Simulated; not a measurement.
## Trial structures of NaAlBr4

NaAlBr4 was placed in 3 structures, borrowed from other compounds or built from prototypes, and relaxed with PBEsol and then r2SCAN+rVV10, symmetry kept. Energies are static, from a final single point; gaps are the least over its mesh and special points. The cells were built from prototypes, so some may not be known phases; spin polarisation is off.

```
               start  ends in  volume (Å³/atom)  energy, r2SCAN+rVV10 (meV/atom)  gap, r2SCAN+rVV10 (eV)        shaken (PBEsol)
  WOF4 type (No. 79)       I4             34.62                              309                    2.44          falls 310 meV
CuTeO4 type (No. 65)     P2/m             27.65                                0                    3.39  distorts, same energy
AlSbO4 type (No. 65)     Cmmm             27.07                               35                    2.83           falls 49 meV
```
Energies count from the lowest cell; the last column tells what a randomly displaced small cell does when relaxed without symmetry, which tests only the distortions that fit it.

Of the symmetric cells the lowest is the one started from CuTeO4 type (No. 65), which ends in P2/m (No. 10), 35 meV an atom below the next (AlSbO4 type (No. 65)). With PBEsol alone and the shaken cells counted, the lowest of the cells computed is the shaken one from WOF4 type (No. 79) (I-42m), about 35 meV an atom below the lowest symmetric cell, that from CuTeO4 type (No. 65). Other structures, not tried here, could lie lower.

The falls are PBEsol's, in meV an atom on the shaken cell's own mesh; a cell that falls isn't a minimum, and its place in the table may change once it distorts.

The cells in order of energy (the first three):
- CuTeO4 type (No. 65): P2/m, 27.65 Å³ an atom. Na is surrounded by 6 Br at 2.85–2.93 Å; Al is surrounded by 6 Br at 2.42–2.60 Å; Br is surrounded by 2 Al at 2.60 Å and 1 Na at 2.93 Å; Br is surrounded by 1 Al at 2.42 Å and 2 Na at 2.85 Å.
- AlSbO4 type (No. 65): Cmmm, 27.07 Å³ an atom. Na is surrounded by 6 Br at 2.80–3.01 Å; Al is surrounded by 6 Br at 2.42–2.58 Å; Br is surrounded by 1 Al at 2.42 Å and 2 Na at 2.80 Å; Br is surrounded by 2 Al at 2.58 Å and 1 Na at 3.01 Å.
- WOF4 type (No. 79): I4, 34.62 Å³ an atom. Na has 4 Br at 2.87 Å; Al has 4 Br at 2.37 Å; Br has 1 Al at 2.37 Å and 1 Na at 2.87 Å.

The lowest symmetric cell:
```xyz
6
Lattice="7.9493 0.0000 -0.9635 0.0000 3.7874 0.0000 -2.8514 0.0000 5.8557" Properties=species:S:1:pos:R:3 pbc="T T T"
Na    0.0000    0.0000    0.0000
Al    2.5489    1.8937    2.4461
Br    4.2919    0.0000    2.0791
Br    2.1274    1.8937    0.0629
Br    0.8060    0.0000    2.8131
Br    2.9704    1.8937    4.8293
```

The runs are scalar-relativistic, without spin-orbit coupling.

Wall time of the runs with 6 atoms in the input: r2SCAN+rVV10 single point (3 runs), 16 to 30 s each; r2SCAN+rVV10 relaxation (3 runs), 59 s to 4.8 min each; PBEsol relaxation (6 runs), 27 s to 7.3 min each. They ran on 2 threads of Arm Neoverse V2. Launch command: `dft run input.yaml --threads 2 --pin off --max-ram 2211MiB --backend cpu --events-out ev --progress --plain --runs-dir out`. Each time covers all that its run computed. The hosts were shared, so the times are rough. The program was a development build.
